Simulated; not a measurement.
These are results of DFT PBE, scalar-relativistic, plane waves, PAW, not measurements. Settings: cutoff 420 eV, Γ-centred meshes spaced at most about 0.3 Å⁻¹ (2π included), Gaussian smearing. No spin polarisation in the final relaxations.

These are static total energies at zero pressure. All come from trial cells, and lower structures may exist.

Task: These unrelaxed guesses for ZnF₂ are each relaxed within their symmetry. Order them by the energy at which they end, lowest first.
1.

```
Zn F
1.0
     4.56984    0.00000    0.00000
    -2.28492    3.95760    0.00000
     0.00000    0.00000    4.21134
Zn F
3 6
Direct
  0.33333 0.66667 0.00000
  0.66667 0.33333 0.00000
  0.00000 0.00000 0.50000
  0.33340 0.00000 0.25000
  0.00000 0.33340 0.25000
  0.66660 0.66660 0.25000
  0.00000 0.66660 0.75000
  0.66660 0.00000 0.75000
  0.33340 0.33340 0.75000
```

2.

```
Zn F
1.0
    -1.74056    1.74056    4.87832
     1.74056   -1.74056    4.87832
     1.74056    1.74056   -4.87832
Zn F
2 4
Direct
  0.00000 0.00000 0.00000
  0.75000 0.25000 0.50000
  0.80262 0.80262 0.00000
  0.94738 0.44738 0.50000
  0.55262 0.05262 0.50000
  0.19738 0.19738 0.00000
```

Result: 2 (ends in I4_1/amd, anatase type, 0 meV/atom), 1 (ends in P-31m, 10 meV/atom).

With atoms moved at random, I4_1/amd came back. Other cells relaxed within their symmetry can be saddle points. The part of the Crystallography Open Database at hand lists ZnF2 in space group No. 136, which no cell shown has. Some types were kept out of the candidates beforehand, so the set may lack a known form.

Timing: of two of the runs behind this (PBE cell relaxation; inputs of 6 to 9 atoms), the shorter took 34 s of wall time and the longer 51 s, on one thread of Arm Neoverse V2. Launch command: `dft run input.yaml --threads 1 --pin off --max-ram 2560MiB --backend cpu --events-out ev --progress --plain --runs-dir out`. The hosts were shared, so the times are rough. The program was a development build.
